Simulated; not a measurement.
Two states of NbCrF₆

```xyz
8
Lattice="0.0654 5.5977 -0.0270 5.6485 0.0654 -0.0618 2.9041 2.8522 -4.1953" Properties=species:S:1:pos:R:3 pbc="T T T"
Nb    8.5025    2.9550   -4.2135
Cr    2.8722    2.8359   -0.0595
F     4.3194    4.2589   -4.1878
F     4.2982    1.4571   -0.0560
F     4.3380    4.2544   -0.1019
F     1.4532    4.2910   -0.0758
F     2.9267    2.8797   -2.4056
F     5.7688    5.6030   -1.8594
```

Method: r2SCAN, with U = 4.22 eV and J = 0.48 eV on Cr d (all-electron-ortho-atomic projectors); PAW, plane waves to 500 eV, 4×4×4 (shifted by 0, 0, 0.5 steps) mesh, cold occupations (width 0.0188 eV), atoms fixed.

State A: Nb1 up, Cr2 up (collinear spin). State B: Nb1 down, Cr2 up (collinear spin).

**Question.** Compare the two self-consistent states.

**Answer.** State B is lower by 4.6 meV an atom at zero smearing.

```tsv
state	free energy (meV/atom)	largest moment in a small sphere (μB)	net moment (μB/cell)	gap on mesh (eV)	pressure (GPa)	largest force (eV/Å)
A	4.6	3.15	5.00	0.81	12.7	6.03
B	0.0	3.14	3.00	0.83	12.5	6.01
```

Origin: a strained cell with displaced atoms, so it need not be a known compound. Caveats: an odd or shifted mesh can miss the band edges, so this level's true gap may be smaller; atoms or cell far from equilibrium.

Time and hardware: of two timed runs behind this (inputs of 8 atoms), the shorter needed 2.4 min of wall time and the longer 3.7 min, on one thread (processor not recorded). The program was a development build.
